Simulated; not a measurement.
# What a trial cell of NiOs3 relaxes into

All numbers below come from DFT PBE, scalar-relativistic, plane waves, PAW. Cutoff 420 eV, Γ-centred k mesh, Gaussian smearing, collinear spin, first started from parallel moments.

The start puts NiOs3 on the BiF3 (D0_3) structure type (Fm-3m, No. 225), with Ni in place of Bi, Os in place of F, at a guessed volume.

```yaml
crystal:
  lattice:
    - [0.00000, 3.04988, 3.04988]
    - [3.04988, 0.00000, 3.04988]
    - [3.04988, 3.04988, 0.00000]
  atoms:
    - { symbol: Ni, position: [0.00000, 0.00000, 0.00000] }
    - { symbol: Os, position: [0.50000, 0.50000, 0.50000] }
    - { symbol: Os, position: [0.25000, 0.25000, 0.25000] }
    - { symbol: Os, position: [0.75000, 0.75000, 0.75000] }
```

Cell and atoms relax at zero pressure; the relaxation can't lower the symmetry of the start. After a coarse first stage the cell is made exact in the group found at 0.06 Å.

Energies over the elements count from the elements' standard structures at the same level, with no empirical corrections.

Question: Which crystal results?

Answer: It keeps Fm-3m (No. 225). The result has the BiF3 (D0_3) structure. Conventional cell: a = 6.050 Å. Around Ni lie 8 Os at 2.62 Å and 6 Os at 3.02 Å; Os on Wyckoff site b (1 atom of the primitive cell) is coordinated by 8 Os at 2.62 Å and 6 Ni at 3.02 Å; Os on Wyckoff site c (2 atoms of the primitive cell) has 4 Ni at 2.62 Å, 4 Os at 2.62 Å and 6 Os at 3.02 Å.

```cif
data_structure
_symmetry_space_group_name_H-M 'Fm-3m'
_symmetry_Int_Tables_number 225
_cell_length_a 6.0498
_cell_length_b 6.0498
_cell_length_c 6.0498
_cell_angle_alpha 90.000
_cell_angle_beta 90.000
_cell_angle_gamma 90.000
_cell_volume 221.43
loop_
_atom_site_label
_atom_site_type_symbol
_atom_site_symmetry_multiplicity
_atom_site_Wyckoff_symbol
_atom_site_fract_x
_atom_site_fract_y
_atom_site_fract_z
_atom_site_occupancy
Ni1 Ni 4 a 0.00000 0.00000 0.00000 1
Os1 Os 4 b 0.50000 0.00000 0.00000 1
Os2 Os 8 c 0.25000 0.75000 0.75000 1
```

Question: What are its volume, energy, gap and moment?

Answer: The volume per atom is 13.84 Å³. The density is 18.88 g/cm³ and the energy over the elements is 0.58 eV/atom. The gap on the 14×14×14 mesh is 0 eV (a metal) and the net moment per atom is 0.21 μB. The largest site moment is 0.37 μB.

The final run used a 14×14×14 mesh on its 4-atom cell and 0.10 eV smearing. The k mesh leaves about 4 meV/atom of noise in metals. Spin–orbit coupling is left out. Symmetry constrained the relaxation, so the result can be a saddle point. The steps took about 3 core-minutes in all.

Hardware used for the timed run behind this: one thread of Arm Neoverse V1. The host was shared with other jobs. The program was a development build.
